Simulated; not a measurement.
Structure: YN (honeycomb monolayer), at its r2SCAN minimum. The sheet's in-plane cell has a = 3.795 Å, b = 3.795 Å (γ = 120.0°), and its outermost atoms lie 0.00 Å apart along the normal. Y is surrounded by 3 N at 2.19 Å; N is surrounded by 3 Y at 2.19 Å.

5 runs of a plane-wave code on this cell differ in the functional (and in the settings that go with it). Levels are in eV from each run's valence top; v1 is the last filled band, c1 the first empty one.

Run A, mean stress 0.0 N/m (compression positive):
```tsv
point	v5	v3	v1	c1	c2	c3
Γ	-21.53	-1.94	-0.95	1.14	3.02	3.61
M	-21.64	-1.62	-0.11	3.34	4.40	4.43
K	-21.79	-1.32	0.00	3.01	3.19	3.84
M–K (0.75)	-21.76	-1.35	0.00	3.12	3.28	3.84
```

Run B, mean stress -1.8 N/m (compression positive):
```tsv
point	v5	v3	v1	c1	c2	c3
Γ	-20.79	-1.89	-0.92	0.78	2.87	3.66
M	-20.89	-1.63	-0.09	2.80	3.90	3.93
K	-21.03	-1.31	-0.01	2.52	2.70	3.21
M–K (0.75)	-21.01	-1.35	0.00	2.63	2.78	3.22
```

Run C, mean stress -0.6 N/m (compression positive):
```tsv
point	v5	v3	v1	c1	c2	c3
Γ	-22.07	-2.00	-0.76	1.83	3.51	4.12
M	-22.20	-1.70	-0.07	4.14	5.11	5.16
K	-22.35	-1.31	0.00	3.81	3.97	4.63
M–K (0.75)	-22.33	-1.39	0.00	3.92	4.07	4.61
```

Run D, mean stress -0.5 N/m (compression positive):
```tsv
point	v5	v3	v1	c1	c2	c3
Γ	-22.10	-2.01	-0.76	2.55	4.13	4.60
M	-22.22	-1.71	-0.07	4.91	5.85	5.90
K	-22.38	-1.30	-0.01	4.56	4.71	5.40
M–K (0.75)	-22.36	-1.39	0.00	4.67	4.81	5.38
```

Run E, mean stress -0.5 N/m (compression positive):
```tsv
point	v5	v3	v1	c1	c2	c3
Γ	-22.52	-2.05	-0.79	2.75	4.37	4.80
M	-22.65	-1.72	-0.07	5.19	6.11	6.19
K	-22.81	-1.31	0.00	4.83	4.99	5.73
M–K (0.75)	-22.79	-1.40	0.00	4.94	5.09	5.70
```

Task: Match the runs to LDA, r2SCAN, HSE06, PBE0, r2SCAN0.

Result: A is r2SCAN, B is LDA, C is HSE06, D is PBE0, E is r2SCAN0. In order of the gap: LDA 0.78, r2SCAN 1.14, HSE06 1.83, PBE0 2.55, r2SCAN0 2.75 eV. The stress vanishes for r2SCAN, which relaxed the cell.

Values at 0 K without nuclear motion; spin polarisation is off, and the phase may be a hypothetical one.

The program warns that its thresholds are loose for a hybrid's stress.

Where an edge lies off the special points, it is a point of the mesh or the k point where a search put PBE's edge or least direct gap, reused for the other functionals, whose own edges may lie a little apart.

The meshes of the hybrids are coarse, so their gaps aren't converged to the digits shown.

Cost: 8 timed runs behind this (inputs of 2 atoms) took 4.1 to 46 s of wall time each (median 22 s), on 2 threads of AMD EPYC 7R13 (Zen 3), plus one NVIDIA H100 GPU for 5 of the runs. For example: LDA single point, 4.1 s on 2 threads; PBE band structure, 5.5 s on 2 threads; r2SCAN relaxation, 14 s on one NVIDIA H100 GPU, with 2 threads; PBE0 single point, 29 s on one NVIDIA H100 GPU, with 2 threads; PBE relaxation, 39 s on one NVIDIA H100 GPU, with 2 threads; r2SCAN0 single point, 46 s on one NVIDIA H100 GPU, with 2 threads. This isn't a like-for-like benchmark. The hosts were shared, and the program was a development build.
